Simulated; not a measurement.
## What a trial cell of NaI3 relaxes into

Theory: DFT PBE, scalar-relativistic, plane waves, PAW. Cutoff 420 eV, Γ-centred k mesh, Gaussian smearing, no spin polarisation in the final step.

NaI3 was placed on the AlF3 structure type (R-3c, No. 167), with Na in place of Al, I in place of F, at a guessed volume.

```xyz
8
Lattice="3.8165 2.2035 6.4227 -3.8165 2.2035 6.4227 0.0000 -4.4069 6.4227" Properties=species:S:1:pos:R:3 pbc="T T T"
Na    0.0000    0.0000    9.6341
Na    0.0000    0.0000    0.0000
I    -0.5534   -2.2035    8.0284
I     2.1849    0.6225    8.0284
I    -1.6316    1.5810    8.0284
I     0.5534    2.2035   11.2398
I    -2.1849   -0.6225   11.2398
I     1.6316   -1.5810   11.2398
```

Steps on the 3×3×3 mesh (8 atoms). 12 of 22 steps are shown, and the free energy counts from the last. Trial steps that were taken back and renewals of the plane-wave basis can be among the rows.

```csv
step,ΔF (meV/atom),V (Å³/atom),P (GPa),largest force component (eV/Å)
1,447.1,40.51,4.10,0.210
3,328.1,50.30,0.41,0.025
5,289.1,54.63,-0.73,0.111
7,196.5,49.29,-0.69,0.110
9,164.6,45.14,0.31,0.042
11,162.2,45.16,0.09,0.008
12,113.9,45.16,1.56,0.008
14,67.0,46.73,0.97,0.003
16,20.6,48.73,0.44,0.002
18,8.8,50.38,0.00,0.000
20,0.8,51.11,0.10,0.000
22,0.0,51.77,0.02,0.000
```

Steps on the 12×12×12 mesh (4 atoms). 3 of 4 steps are shown, and the free energy counts from the last.

```tsv
step	ΔF (meV/atom)	V (Å³/atom)	P (GPa)
1	2.4	51.77	0.40
2	0.3	52.65	0.12
4	0.0	53.02	0.01
```

A final relaxation ran on a 12×12×12 mesh. The relaxed crystal, R-3m (No. 166):

```cif
data_structure
_symmetry_space_group_name_H-M 'R-3m:H'
_symmetry_Int_Tables_number 166
_cell_length_a 6.9706
_cell_length_b 6.9706
_cell_length_c 15.1194
_cell_angle_alpha 90.000
_cell_angle_beta 90.000
_cell_angle_gamma 120.000
_cell_volume 636.22
loop_
_atom_site_label
_atom_site_type_symbol
_atom_site_symmetry_multiplicity
_atom_site_Wyckoff_symbol
_atom_site_fract_x
_atom_site_fract_y
_atom_site_fract_z
_atom_site_occupancy
Na1 Na 3 a 0.00000 0.00000 0.00000 1
I1 I 9 d 0.33333 0.16667 0.16667 1
```

```yaml
Volume_per_atom: 53.02 Å³
Density: 3.16 g/cm³
Energy_over_the_elements: -0.42 eV/atom
Gap_on_the_12×12×12_mesh: 0 eV (a metal)
```

Formation energies are uncorrected and refer to the elements' standard structures at the same level.

The final run used a 12×12×12 mesh on its 4-atom cell and 0.10 eV smearing. The k mesh leaves about 4 meV/atom of noise in metals. Spin–orbit coupling is left out.

A structure relaxed within its symmetry needn't be a true minimum.

Cost: 3 runs of about 12 core-minutes in all, on Intel Xeon Platinum 8259CL (Skylake/Cascade Lake) (shared hosts).